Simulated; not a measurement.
# YbZn (CsCl type): zero-pressure volume and bulk modulus with BLYP

Aim: take the cell of YbZn (CsCl type) to zero pressure with BLYP, then fit an equation of state.

Program: an electronic-structure code. Level of theory: DFT BLYP, scalar-relativistic, plane waves, PAW. These are calculated values, not measurements.

## Step 1: The structure to begin with

It takes space group Pm-3m (No. 221, cubic). The conventional cell has a = 3.629 Å, b = 3.629 Å, c = 3.629 Å, α = 90.00°, β = 90.00°, γ = 90.00°. Yb (site symmetry m-3m) is surrounded by 8 Zn at 3.14 Å. Zn (site symmetry m-3m) has 8 Yb at 3.14 Å as nearest neighbours.

As a file:

```
Yb Zn
1.0
     3.62900    0.00000    0.00000
     0.00000    3.62900    0.00000
     0.00000    0.00000    3.62900
Yb Zn
1 1
Cartesian
  0.0000 0.0000 0.0000
  1.8145 1.8145 1.8145
```

An earlier run on this cell at PBE gave -1.42 GPa at 23.896 Å³/atom (8×8×8 mesh), a metal on this mesh.

## Step 2: At the given cell

File input.yaml:

```yaml
crystal:
  lattice:
    - [3.6289993118, 0.0, 0.0]
    - [0.0, 3.6289993118, 0.0]
    - [0.0, 0.0, 3.6289993118]
  atoms:
    - { symbol: Yb, position: [0.0, 0.0, 0.0] }
    - { symbol: Zn, position: [0.5, 0.5, 0.5] }
basis:
  ecutwfc: 420
  ecutrho_ratio: 4
kpoints:
  mp_grid: { grid: [8, 8, 8] }
hamiltonian:
  xc: blyp
scf:
  occupations: { method: gaussian, width: 0.05 }
output:
  forces: true
  stress: true
  eigenvalues: true
```

The run is started by

```sh
$ dft run input.yaml --threads 4 --pin off --max-ram 6144MiB --backend cpu --events-out ev --progress --plain --runs-dir out
```

Output, cut to the lines that bear on the results:

```text
Warning: RAYON_NUM_THREADS=4 ignored (pool sized by the plan → 4); use --threads N
[...]
Pseudopotentials: kind: paw
Pseudopotential: Yb, paw, valence charge 24, recommended cutoff 420 eV (normal), Yb.paw
Pseudopotential: Zn, paw, valence charge 12, recommended cutoff 420 eV (normal), Zn.paw
Functional definition: BLYP
[...]
Crystal: 2 atoms, lattice volume = 47.793 Å³
Basis set: ecut = 420 eV, 925 PW (Γ), exchange–correlation on 50×50×50 points (8 copies of the dense FFT grid, shifted against one another)
Bands: 22, of which v1, the nominal top of the filled ones, is band 18 counted from 1 (17 counted from 0)
Symmetry: 48 space group operations
Space group: Pm-3m (ITA 221), of the structure as read, at distance tolerance 3.6e-5 Å
k-points: 35 of 512
[...]
SCF iter   1: F=—  HF=-17147.518853 eV  |F-HF|=—  |Δ(HF+E_count)|=         —  Δρ=1.72e-2  dr2=1.29e-1  ethr=1.77e-3  ⟨swp⟩=6.0  Hψ=3602  notcnv=0
[...]
SCF iter   8: F=-17147.505211 eV  HF=-17147.505211 eV  |F-HF|=4.27e-8  |Δ(HF+E_count)|=   1.29e-6  Δρ=1.04e-5  dr2=3.73e-8  ethr=2.78e-10  ⟨swp⟩=6.8  Hψ=4978  notcnv=0
[...]
SCF converged after 8 iterations
Free energy (F): -17147.505211 eV
[...]
E sigma→0 (E₀):  -17147.504154 eV
Entropy (-TS):   -0.002115 eV (-1.057 meV/atom)
Fermi energy:    11.781544 eV
[...]
--- Forces (eV/Å), atoms counted from 1 ---
  atom   1  Yb    -0.00000000     0.00000000    -0.00000000
  atom   2  Zn     0.00000000     0.00000000    -0.00000000
[...]
--- Stress (GPa, compression-positive) ---
        0.887125       0.000000      -0.000000
       -0.000000       0.887125       0.000000
       -0.000000       0.000000       0.887125
  P = ⅓ Tr σ = 0.8871 GPa (8.871 kbar)
--- Band table (eV; the first three rows and the last of 35) ---
  k-point 0: bands = ["-39.7961", "-12.0783", "-12.0783", "-12.0783", "4.5585", "4.5585", "4.7183", "4.7198", "4.7198", "4.7198", "11.3702", "11.3702", "11.3702", "11.3799", "11.3799", "11.3799", "11.4101", "12.9021", "12.9021", "16.4972", "16.4972", "16.4972"]
[...]
```

Wall time 1.6 s (4 threads of Arm Neoverse N1, shared host); peak memory 0.36 GiB.

This gives: volume 23.896 Å³/atom, pressure 0.89 GPa, a metal on this mesh.

## Step 3: Stepping to 24.038 Å³/atom

input.yaml, as its differences from that of step 2:

```diff
@@ -2,5 +2,5 @@
   lattice:
-    - [3.6289993118, 0.0, 0.0]
-    - [0.0, 3.6289993118, 0.0]
-    - [0.0, 0.0, 3.6289993118]
+    - [3.6361394224, 0.0, 0.0]
+    - [0.0, 3.6361394224, 0.0]
+    - [0.0, 0.0, 3.6361394224]
   atoms:
```

The run is started by

```sh
$ dft run input.yaml --threads 4 --pin off --max-ram 6144MiB --backend cpu --events-out ev --progress --plain --runs-dir out
```

Output, cut to the lines that bear on the results:

```text
Warning: RAYON_NUM_THREADS=4 ignored (pool sized by the plan → 4); use --threads N
[...]
[... 4 set-up lines as earlier in the session ...]
[...]
Crystal: 2 atoms, lattice volume = 48.075 Å³
Basis set: ecut = 420 eV, 925 PW (Γ), exchange–correlation on 50×50×50 points (8 copies of the dense FFT grid, shifted against one another)
Bands: 22, of which v1, the nominal top of the filled ones, is band 18 counted from 1 (17 counted from 0)
[... 2 set-up lines as earlier in the session ...]
k-points: 35 of 512
[...]
SCF iter   1: F=—  HF=-17147.520299 eV  |F-HF|=—  |Δ(HF+E_count)|=         —  Δρ=1.71e-2  dr2=1.29e-1  ethr=1.77e-3  ⟨swp⟩=5.9  Hψ=3565  notcnv=0
[...]
SCF iter   8: F=-17147.506569 eV  HF=-17147.506569 eV  |F-HF|=6.61e-8  |Δ(HF+E_count)|=   1.30e-6  Δρ=1.04e-5  dr2=3.72e-8  ethr=2.78e-10  ⟨swp⟩=6.6  Hψ=4953  notcnv=0
[...]
SCF converged after 8 iterations
Free energy (F): -17147.506569 eV
[...]
E sigma→0 (E₀):  -17147.505502 eV
Entropy (-TS):   -0.002134 eV (-1.067 meV/atom)
Fermi energy:    11.699231 eV
[...]
--- Forces (eV/Å), atoms counted from 1 ---
  atom   1  Yb    -0.00000000     0.00000000    -0.00000000
  atom   2  Zn     0.00000000    -0.00000000     0.00000000
[...]
--- Stress (GPa, compression-positive) ---
        0.650106      -0.000000       0.000000
       -0.000000       0.650106       0.000000
        0.000000       0.000000       0.650106
  P = ⅓ Tr σ = 0.6501 GPa (6.501 kbar)
--- Band table (eV; the first three rows and the last of 35) ---
  k-point 0: bands = ["-39.8805", "-12.1647", "-12.1647", "-12.1647", "4.4860", "4.4860", "4.6446", "4.6446", "4.6446", "4.6603", "11.2907", "11.2907", "11.2907", "11.3004", "11.3004", "11.3004", "11.3303", "12.8265", "12.8265", "16.3924", "16.3924", "16.3924"]
[...]
```

It took 1.6 s on 4 threads of Arm Neoverse N1, shared host; peak memory 0.36 GiB.

This gives: volume 24.038 Å³/atom, pressure 0.65 GPa, a metal on this mesh.

## Step 4: Stepping to 24.450 Å³/atom

input.yaml, as its differences from that of step 3:

```diff
@@ -2,5 +2,5 @@
   lattice:
-    - [3.6361394224, 0.0, 0.0]
-    - [0.0, 3.6361394224, 0.0]
-    - [0.0, 0.0, 3.6361394224]
+    - [3.6568347648, 0.0, 0.0]
+    - [0.0, 3.6568347648, 0.0]
+    - [0.0, 0.0, 3.6568347648]
   atoms:
```

The run is started by

```sh
$ dft run input.yaml --threads 4 --pin off --max-ram 6144MiB --backend cpu --events-out ev --progress --plain --runs-dir out
```

Output, cut to the lines that bear on the results:

```text
Warning: RAYON_NUM_THREADS=4 ignored (pool sized by the plan → 4); use --threads N
[...]
[... 4 set-up lines as earlier in the session ...]
[...]
Crystal: 2 atoms, lattice volume = 48.901 Å³
Basis set: ecut = 420 eV, 949 PW (Γ), exchange–correlation on 50×50×50 points (8 copies of the dense FFT grid, shifted against one another)
Bands: 22, of which v1, the nominal top of the filled ones, is band 18 counted from 1 (17 counted from 0)
[... 1 set-up line as earlier in the session ...]
Space group: Pm-3m (ITA 221), of the structure as read, at distance tolerance 3.7e-5 Å
k-points: 35 of 512
[...]
SCF iter   1: F=—  HF=-17147.521856 eV  |F-HF|=—  |Δ(HF+E_count)|=         —  Δρ=1.69e-2  dr2=1.28e-1  ethr=1.77e-3  ⟨swp⟩=5.9  Hψ=3580  notcnv=0
[...]
SCF iter   8: F=-17147.508217 eV  HF=-17147.508217 eV  |F-HF|=5.55e-8  |Δ(HF+E_count)|=   1.35e-6  Δρ=1.06e-5  dr2=4.00e-8  ethr=2.78e-10  ⟨swp⟩=6.7  Hψ=4827  notcnv=0
[...]
SCF converged after 8 iterations
Free energy (F): -17147.508217 eV
[...]
E sigma→0 (E₀):  -17147.507115 eV
Entropy (-TS):   -0.002203 eV (-1.101 meV/atom)
Fermi energy:    11.464216 eV
[...]
--- Forces (eV/Å), atoms counted from 1 ---
  atom   1  Yb    -0.00000000     0.00000000    -0.00000000
  atom   2  Zn     0.00000000    -0.00000000    -0.00000000
[...]
--- Stress (GPa, compression-positive) ---
        0.002129       0.000000       0.000000
       -0.000000       0.002129       0.000000
        0.000000       0.000000       0.002129
  P = ⅓ Tr σ = 0.0021 GPa (0.021 kbar)
--- Band table (eV; the first three rows and the last of 35) ---
  k-point 0: bands = ["-40.1217", "-12.4117", "-12.4117", "-12.4117", "4.2785", "4.2785", "4.4297", "4.4297", "4.4297", "4.4954", "11.0635", "11.0635", "11.0635", "11.0730", "11.0730", "11.0730", "11.1019", "12.6102", "12.6102", "16.0931", "16.0931", "16.0931"]
[...]
```

It took 1.6 s on 4 threads of Arm Neoverse N1, shared host; peak memory 0.36 GiB.

Result: volume 24.450 Å³/atom, pressure 0.00 GPa, metallic.

## Step 5: Volume × 0.98 of the new zero

input.yaml, as its differences from that of step 4:

```diff
@@ -2,5 +2,5 @@
   lattice:
-    - [3.6568347648, 0.0, 0.0]
-    - [0.0, 3.6568347648, 0.0]
-    - [0.0, 0.0, 3.6568347648]
+    - [3.6322915101, 0.0, 0.0]
+    - [0.0, 3.6322915101, 0.0]
+    - [0.0, 0.0, 3.6322915101]
   atoms:
```

The run is started by

```sh
$ dft run input.yaml --threads 4 --pin off --max-ram 6144MiB --backend cpu --events-out ev --progress --plain --runs-dir out
```

Output, cut to the lines that bear on the results:

```text
Warning: RAYON_NUM_THREADS=4 ignored (pool sized by the plan → 4); use --threads N
[...]
[... 4 set-up lines as earlier in the session ...]
[...]
Crystal: 2 atoms, lattice volume = 47.923 Å³
Basis set: ecut = 420 eV, 925 PW (Γ), exchange–correlation on 50×50×50 points (8 copies of the dense FFT grid, shifted against one another)
Bands: 22, of which v1, the nominal top of the filled ones, is band 18 counted from 1 (17 counted from 0)
[... 2 set-up lines as earlier in the session ...]
k-points: 35 of 512
[...]
SCF iter   1: F=—  HF=-17147.519495 eV  |F-HF|=—  |Δ(HF+E_count)|=         —  Δρ=1.72e-2  dr2=1.29e-1  ethr=1.77e-3  ⟨swp⟩=5.9  Hψ=3574  notcnv=0
[...]
SCF iter   8: F=-17147.505897 eV  HF=-17147.505897 eV  |F-HF|=4.26e-8  |Δ(HF+E_count)|=   1.27e-6  Δρ=1.02e-5  dr2=3.56e-8  ethr=2.78e-10  ⟨swp⟩=6.6  Hψ=4939  notcnv=0
[...]
SCF converged after 8 iterations
Free energy (F): -17147.505897 eV
[...]
E sigma→0 (E₀):  -17147.504835 eV
Entropy (-TS):   -0.002123 eV (-1.062 meV/atom)
Fermi energy:    11.743507 eV
[...]
--- Forces (eV/Å), atoms counted from 1 ---
  atom   1  Yb    -0.00000000     0.00000000     0.00000000
  atom   2  Zn     0.00000000    -0.00000000    -0.00000000
[...]
--- Stress (GPa, compression-positive) ---
        0.776823       0.000000       0.000000
       -0.000000       0.776823       0.000000
        0.000000       0.000000       0.776823
  P = ⅓ Tr σ = 0.7768 GPa (7.768 kbar)
--- Band table (eV; the first three rows and the last of 35) ---
  k-point 0: bands = ["-39.8350", "-12.1182", "-12.1182", "-12.1182", "4.5250", "4.5250", "4.6851", "4.6851", "4.6851", "4.6915", "11.3334", "11.3334", "11.3334", "11.3432", "11.3432", "11.3432", "11.3732", "12.8672", "12.8672", "16.4488", "16.4488", "16.4488"]
[...]
```

It took 1.6 s on 4 threads of Arm Neoverse N1, shared host; peak memory 0.36 GiB.

Read off: volume 23.961 Å³/atom, pressure 0.78 GPa, metallic.

## Step 6: Volume × 1.02 of the new zero

input.yaml, as its differences from that of step 5:

```diff
@@ -2,5 +2,5 @@
   lattice:
-    - [3.6322915101, 0.0, 0.0]
-    - [0.0, 3.6322915101, 0.0]
-    - [0.0, 0.0, 3.6322915101]
+    - [3.6810529194, 0.0, 0.0]
+    - [0.0, 3.6810529194, 0.0]
+    - [0.0, 0.0, 3.6810529194]
   atoms:
```

The run is started by

```sh
$ dft run input.yaml --threads 4 --pin off --max-ram 6144MiB --backend cpu --events-out ev --progress --plain --runs-dir out
```

Output, cut to the lines that bear on the results:

```text
Warning: RAYON_NUM_THREADS=4 ignored (pool sized by the plan → 4); use --threads N
[...]
[... 4 set-up lines as earlier in the session ...]
[...]
Crystal: 2 atoms, lattice volume = 49.879 Å³
Basis set: ecut = 420 eV, 949 PW (Γ), exchange–correlation on 50×50×50 points (8 copies of the dense FFT grid, shifted against one another)
Bands: 22, of which v1, the nominal top of the filled ones, is band 18 counted from 1 (17 counted from 0)
[... 2 set-up lines as earlier in the session ...]
k-points: 35 of 512
[...]
SCF iter   1: F=—  HF=-17147.519627 eV  |F-HF|=—  |Δ(HF+E_count)|=         —  Δρ=1.65e-2  dr2=1.27e-1  ethr=1.77e-3  ⟨swp⟩=5.9  Hψ=3575  notcnv=0
[...]
SCF iter   9: F=-17147.506098 eV  HF=-17147.506098 eV  |F-HF|=5.31e-9  |Δ(HF+E_count)|=   5.65e-8  Δρ=3.40e-6  dr2=4.49e-9  ethr=1.97e-10  ⟨swp⟩=5.2  Hψ=3195  notcnv=0
[...]
SCF converged after 9 iterations
Free energy (F): -17147.506098 eV
[...]
E sigma→0 (E₀):  -17147.504936 eV
Entropy (-TS):   -0.002325 eV (-1.162 meV/atom)
Fermi energy:    11.196021 eV
[...]
--- Forces (eV/Å), atoms counted from 1 ---
  atom   1  Yb    -0.00000000     0.00000000    -0.00000000
  atom   2  Zn     0.00000000    -0.00000000     0.00000000
[...]
--- Stress (GPa, compression-positive) ---
       -0.688337      -0.000000       0.000000
        0.000000      -0.688337       0.000000
        0.000000       0.000000      -0.688337
  P = ⅓ Tr σ = -0.6883 GPa (-6.883 kbar)
--- Band table (eV; the first three rows and the last of 35) ---
  k-point 0: bands = ["-40.3979", "-12.6943", "-12.6943", "-12.6943", "4.0407", "4.0407", "4.1836", "4.1836", "4.1836", "4.3077", "10.8036", "10.8036", "10.8036", "10.8130", "10.8130", "10.8130", "10.8407", "12.3630", "12.3630", "15.7514", "15.7514", "15.7514"]
[...]
```

Wall time 1.8 s (4 threads of Arm Neoverse N1, shared host); peak memory 0.36 GiB.

This gives: volume 24.939 Å³/atom, pressure -0.69 GPa, metallic.

## Step 7: Volume × 0.96 of the new zero

input.yaml, as its differences from that of step 6:

```diff
@@ -2,5 +2,5 @@
   lattice:
-    - [3.6810529194, 0.0, 0.0]
-    - [0.0, 3.6810529194, 0.0]
-    - [0.0, 0.0, 3.6810529194]
+    - [3.6074120203, 0.0, 0.0]
+    - [0.0, 3.6074120203, 0.0]
+    - [0.0, 0.0, 3.6074120203]
   atoms:
```

The run is started by

```sh
$ dft run input.yaml --threads 4 --pin off --max-ram 6144MiB --backend cpu --events-out ev --progress --plain --runs-dir out
```

Output, cut to the lines that bear on the results:

```text
Warning: RAYON_NUM_THREADS=4 ignored (pool sized by the plan → 4); use --threads N
[...]
[... 4 set-up lines as earlier in the session ...]
[...]
Crystal: 2 atoms, lattice volume = 46.945 Å³
Basis set: ecut = 420 eV, 925 PW (Γ), exchange–correlation on 50×50×50 points (8 copies of the dense FFT grid, shifted against one another)
Bands: 22, of which v1, the nominal top of the filled ones, is band 18 counted from 1 (17 counted from 0)
[... 2 set-up lines as earlier in the session ...]
k-points: 35 of 512
[...]
SCF iter   1: F=—  HF=-17147.512018 eV  |F-HF|=—  |Δ(HF+E_count)|=         —  Δρ=1.74e-2  dr2=1.29e-1  ethr=1.77e-3  ⟨swp⟩=6.0  Hψ=3611  notcnv=0
[...]
SCF iter   8: F=-17147.498551 eV  HF=-17147.498551 eV  |F-HF|=5.24e-8  |Δ(HF+E_count)|=   1.37e-6  Δρ=1.09e-5  dr2=3.97e-8  ethr=2.78e-10  ⟨swp⟩=7.1  Hψ=5159  notcnv=0
[...]
SCF converged after 8 iterations
Free energy (F): -17147.498551 eV
[...]
E sigma→0 (E₀):  -17147.497520 eV
Entropy (-TS):   -0.002062 eV (-1.031 meV/atom)
Fermi energy:    12.034373 eV
[...]
--- Forces (eV/Å), atoms counted from 1 ---
  atom   1  Yb    -0.00000000     0.00000000    -0.00000000
  atom   2  Zn     0.00000000     0.00000000    -0.00000000
[...]
--- Stress (GPa, compression-positive) ---
        1.645825       0.000000       0.000000
        0.000000       1.645825       0.000000
        0.000000       0.000000       1.645825
  P = ⅓ Tr σ = 1.6458 GPa (16.458 kbar)
--- Band table (eV; the first three rows and the last of 35) ---
  k-point 0: bands = ["-39.5374", "-11.8134", "-11.8134", "-11.8134", "4.7807", "4.7807", "4.8966", "4.9503", "4.9503", "4.9503", "11.6141", "11.6141", "11.6141", "11.6240", "11.6240", "11.6240", "11.6553", "13.1342", "13.1342", "16.8193", "16.8193", "16.8193"]
[...]
```

It took 1.6 s on 4 threads of Arm Neoverse N1, shared host; peak memory 0.36 GiB.

In short: volume 23.472 Å³/atom, pressure 1.65 GPa, a metal on this mesh.

## Step 8: Volume × 1.04 of the new zero

input.yaml, as its differences from that of step 7:

```diff
@@ -2,5 +2,5 @@
   lattice:
-    - [3.6074120203, 0.0, 0.0]
-    - [0.0, 3.6074120203, 0.0]
-    - [0.0, 0.0, 3.6074120203]
+    - [3.7049565302, 0.0, 0.0]
+    - [0.0, 3.7049565302, 0.0]
+    - [0.0, 0.0, 3.7049565302]
   atoms:
```

The run is started by

```sh
$ dft run input.yaml --threads 4 --pin off --max-ram 6144MiB --backend cpu --events-out ev --progress --plain --runs-dir out
```

Output, cut to the lines that bear on the results:

```text
Warning: RAYON_NUM_THREADS=4 ignored (pool sized by the plan → 4); use --threads N
[...]
[... 4 set-up lines as earlier in the session ...]
[...]
Crystal: 2 atoms, lattice volume = 50.857 Å³
Basis set: ecut = 420 eV, 1021 PW (Γ), exchange–correlation on 50×50×50 points (8 copies of the dense FFT grid, shifted against one another)
Bands: 22, of which v1, the nominal top of the filled ones, is band 18 counted from 1 (17 counted from 0)
[... 2 set-up lines as earlier in the session ...]
k-points: 35 of 512
[...]
SCF iter   1: F=—  HF=-17147.513304 eV  |F-HF|=—  |Δ(HF+E_count)|=         —  Δρ=1.61e-2  dr2=1.24e-1  ethr=1.77e-3  ⟨swp⟩=6.0  Hψ=3535  notcnv=0
[...]
SCF iter   8: F=-17147.499992 eV  HF=-17147.499992 eV  |F-HF|=6.61e-8  |Δ(HF+E_count)|=   1.41e-6  Δρ=1.17e-5  dr2=4.78e-8  ethr=2.78e-10  ⟨swp⟩=6.0  Hψ=4687  notcnv=0
[...]
SCF converged after 8 iterations
Free energy (F): -17147.499992 eV
[...]
E sigma→0 (E₀):  -17147.498734 eV
Entropy (-TS):   -0.002517 eV (-1.258 meV/atom)
Fermi energy:    10.938437 eV
[...]
--- Forces (eV/Å), atoms counted from 1 ---
  atom   1  Yb    -0.00000000     0.00000000    -0.00000000
  atom   2  Zn     0.00000000    -0.00000000    -0.00000000
[...]
--- Stress (GPa, compression-positive) ---
       -1.300537       0.000000       0.000000
        0.000000      -1.300537       0.000000
        0.000000       0.000000      -1.300537
  P = ⅓ Tr σ = -1.3005 GPa (-13.005 kbar)
--- Band table (eV; the first three rows and the last of 35) ---
  k-point 0: bands = ["-40.6643", "-12.9669", "-12.9669", "-12.9669", "3.8112", "3.8112", "3.9465", "3.9465", "3.9465", "4.1277", "10.5531", "10.5531", "10.5531", "10.5622", "10.5622", "10.5622", "10.5889", "12.1246", "12.1246", "15.4230", "15.4230", "15.4230"]
[...]
```

Run time: 1.6 s. Hardware: 4 threads of Arm Neoverse N1, shared host; peak memory 0.36 GiB.

Result: volume 25.428 Å³/atom, pressure -1.30 GPa, no gap.

## Step 9: Energy and pressure against volume

Energies have the smearing extrapolated to zero and count from the lowest point.

| volume (Å³/atom) | energy (meV/atom) | pressure (GPa) |
| --- | --- | --- |
| 23.472 | 4.80 | 1.65 |
| 23.961 | 1.14 | 0.78 |
| 24.450 | 0.00 | 0.00 |
| 24.939 | 1.09 | -0.69 |
| 25.428 | 4.19 | -1.30 |

volume (Å³/atom), energy (meV/atom) and a bar:
```
    23.47        4.8 ##############################
    23.96        1.1 #######
    24.45        0.0 
    24.94        1.1 #######
    25.43        4.2 ##########################
```

## Step 10: Results

```
       quantity           value
             V0  24.447 Å³/atom
             B0          37 GPa
gap on the mesh    none (metal)
    time in all            11 s
```

What this shows: BLYP puts the minimum at 24.45 Å³/atom, +2.3 % from the cell given, which stood at -1.4 GPa under PBE, with a bulk modulus of 37 GPa. The PAW datasets were made for PBE. Spin polarisation wasn't allowed in this run. No U acts on the 4f shell, so its levels can lie too near the Fermi level. Spin–orbit coupling is left out, though the cell holds Yb; it splits the 4f levels.
